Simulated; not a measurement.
All numbers below come from an electronic-structure code, DFT PBE, scalar-relativistic, plane waves, PAW. All cells share a 420 eV cutoff and Γ-centred k meshes spaced about 0.3 Å⁻¹ or finer (0.25 for metals, 2π included). No spin polarisation.

All energies are static (0 K, no zero-point motion).

Two relaxed structures of Sc2GeTe4:

A.

```cif
data_structure
_symmetry_space_group_name_H-M 'R3m:H'
_symmetry_Int_Tables_number 160
_cell_length_a 4.1082
_cell_length_b 4.1082
_cell_length_c 43.9466
_cell_angle_alpha 90.000
_cell_angle_beta 90.000
_cell_angle_gamma 120.000
_cell_volume 642.33
loop_
_atom_site_label
_atom_site_type_symbol
_atom_site_symmetry_multiplicity
_atom_site_Wyckoff_symbol
_atom_site_fract_x
_atom_site_fract_y
_atom_site_fract_z
_atom_site_occupancy
Sc1 Sc 3 a 0.33333 0.66667 0.24565 1
Sc2 Sc 3 a 0.66667 0.33333 0.33192 1
Ge1 Ge 3 a 0.33333 0.66667 0.09512 1
Te1 Te 3 a 0.00000 0.00000 0.12894 1
Te2 Te 3 a 0.66667 0.33333 0.21006 1
Te3 Te 3 a 0.00000 0.00000 0.28937 1
Te4 Te 3 a 0.66667 0.33333 0.03528 1
```

B.

```cif
data_structure
_symmetry_space_group_name_H-M 'P2/m'
_symmetry_Int_Tables_number 10
_cell_length_a 7.1399
_cell_length_b 4.1512
_cell_length_c 7.4004
_cell_angle_alpha 90.000
_cell_angle_beta 107.785
_cell_angle_gamma 90.000
_cell_volume 208.86
loop_
_atom_site_label
_atom_site_type_symbol
_atom_site_symmetry_multiplicity
_atom_site_Wyckoff_symbol
_atom_site_fract_x
_atom_site_fract_y
_atom_site_fract_z
_atom_site_occupancy
Sc1 Sc 1 a 0.00000 0.00000 0.00000 1
Sc2 Sc 1 e 0.50000 0.50000 0.00000 1
Ge1 Ge 1 g 0.50000 0.00000 0.50000 1
Te1 Te 2 n 0.75553 0.50000 0.75051 1
Te2 Te 2 m 0.25343 0.00000 0.76010 1
```

Problem. Which form is favoured at zero pressure, and by what margin per atom?

Solution. They are level within the accuracy (4 meV/atom apart, with B the lower in these runs). A has space group R3m (No. 160), 30.6 Å³/atom and no gap on its mesh; B has space group P2/m (No. 10), 29.8 Å³/atom and a gap of 0.42 eV. In A, around Sc on its first site lie 3 Te at 2.84 Å and 3 Te at 3.05 Å; around Ge lie 3 Te at 2.80 Å; around Te on its first site lie 3 Ge at 2.80 Å; 4 more sites not described. In B, around Sc on its first site lie 6 Te at 2.90–2.97 Å; Ge is surrounded by 6 Te at 2.98–3.00 Å; around Te on its first site lie 3 Sc at 2.97 Å and 2 Ge at 3.00 Å; 2 more sites not described. Both come from trial cells of a structure search, whose lowest cell (C2/m, 30.3 Å³/atom) lies 15 meV/atom below the lower of the two.

Weakly bound directions are ill-defined at this level, which has no dispersion term (R3m), and this can change margins and order among such cells. Spin–orbit coupling, which can matter for Te, is left out. Kohn–Sham gaps at this level usually fall short of measured ones. The missing spin–orbit coupling can work the other way here. The zero gap of R3m may come from the functional, which often closes small gaps, or the cell may be a true semimetal. With atoms moved at random, B came back. A had no clear such test and can be a saddle point. Some structure types and database cells were kept out of the candidates from the start, so a known form may be missing.

Timing: 3 of the runs behind this (PBE cell relaxation; inputs of 7 atoms) took 5.2 to 10 min of wall time each, on 1 to 4 threads of Arm Neoverse V1. Launch command of the longest: `dft run input.yaml --threads 1 --pin off --max-ram 2560MiB --backend cpu --events-out ev --progress --plain --runs-dir out`. The hosts were shared with other jobs. The program was a development build.
